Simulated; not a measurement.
## Strain and the gap of BP (zincblende)

BP built on the zincblende prototype, relaxed with r2SCAN in a plane-wave code. Space group F-43m (No. 216), cubic; conventional cell a = 4.537 Å, 11.67 Å³ an atom. B is surrounded by 4 P at 1.96 Å; P is surrounded by 4 B at 1.96 Å.

The axes x, y and z are those of this cell:
```yaml
crystal:
  lattice:
    - [0.00000, 2.26832, 2.26832]
    - [2.26832, 0.00000, 2.26832]
    - [2.26832, 2.26832, 0.00000]
  atoms:
    - { symbol: B, position: [0.00000, 0.00000, 0.00000] }
    - { symbol: P, position: [0.25000, 0.25000, 0.25000] }
```

Unstrained: PBE gives an indirect gap of 1.238 eV, from Γ to Γ–X (0.83 of the way from Γ); the least direct gap is 3.405 eV at Γ. With r2SCAN the valence top lies at Γ and the conduction bottom at Γ–X (0.83 of the way from Γ), 1.410 eV higher; the smallest vertical gap, at Γ, is 3.602 eV. HSE06 gives an indirect gap of 1.964 eV, from Γ to Γ–X (0.83 of the way from Γ); the least direct gap is 4.344 eV at Γ. Meshes: PBE 10×10×10, r2SCAN 10×10×10, HSE06 6×6×6. Strains are changes of length per length, and xy shears are angles. After each strain the atoms were relaxed again with r2SCAN within the symmetry that the strain leaves, so tilts or polar shifts that break it weren't tested; points keep the names that they have in the unstrained zone. The values are computed, spin-unpolarised, and not measurements.

Changes of the least gap in eV (an overlap counts as a negative gap):

| strain | volume change (%) | space group | PBE | r2SCAN | HSE06 | energy rise, r2SCAN (meV/atom) |
| --- | --- | --- | --- | --- | --- | --- |
| biaxial +3.83 % in x and y, z held | +7.8 | I-4m2 | -0.435 | -0.466 | -0.464 | 43.0 |
| xy shear, engineering strain (angle) +2.65 % | 0.0 | Imm2 | -0.185 | -0.192 | -0.190 | 5.0 |
| epitaxial +4.48 % in the xy plane, free normal strain -1.83 % | +7.2 | I-4m2 | -0.789 | -0.840 | -0.837 | 54.2 |

Biaxial +3.83 % in x and y, z held. HSE06: the gap goes from 1.964 to 1.500 eV (-0.464 eV); the edges go from Γ → Γ–X (0.83) to Γ → Γ–X (0.81); with r2SCAN the top three valence levels at Γ, degenerate before, become 1+2 from the top over 361 meV. Stress change with r2SCAN, compression positive: xx -14.24, yy -14.24, zz -4.65 GPa.

Xy shear, engineering strain (angle) +2.65 %. HSE06: the gap goes from 1.964 to 1.774 eV (-0.190 eV); the edges go from Γ → Γ–X (0.83) to Γ → Γ–X (0.88); with r2SCAN the top three valence levels at Γ, degenerate before, become 1+1+1 from the top over 223 meV. Stress change with r2SCAN, compression positive: xx +0.15, yy +0.15, zz -0.01, xy -5.23 GPa.

Epitaxial +4.48 % in the xy plane, free normal strain -1.83 %. HSE06: the gap goes from 1.964 to 1.127 eV (-0.837 eV); the edges go from Γ → Γ–X (0.83) to Γ → Γ–X (0.81); with r2SCAN the top three valence levels at Γ, degenerate before, become 1+2 from the top over 584 meV. Stress change with r2SCAN, compression positive: xx -15.43, yy -15.43, zz +0.01 GPa.

Where an edge lies off the special points, it is a point of the mesh or the k point where a search put PBE's edge or least direct gap, reused for the other functionals, whose own edges may lie a little apart.

The meshes of the hybrids are coarse, so their gaps aren't converged to the digits shown.

The splittings at Γ are without spin-orbit coupling, which regroups them where it is of like size or larger.

Wall times with 2 atoms in the input: PBE single point (4 runs), 0.61 to 0.96 s each on 2 to 4 threads; r2SCAN single point (4 runs), 1.1 to 1.5 s each on 2 to 4 threads; HSE06 single point (4 runs), 7.4 to 35 s each on 2 to 4 threads, plus one NVIDIA H100 GPU for one of the runs. They ran on 2 to 4 threads of AMD EPYC 7R13 (Zen 3), where recorded, plus one NVIDIA H100 GPU for one of the runs. The times give a sense of scale, and aren't a controlled comparison. Some hosts were shared, and the program was a development build.
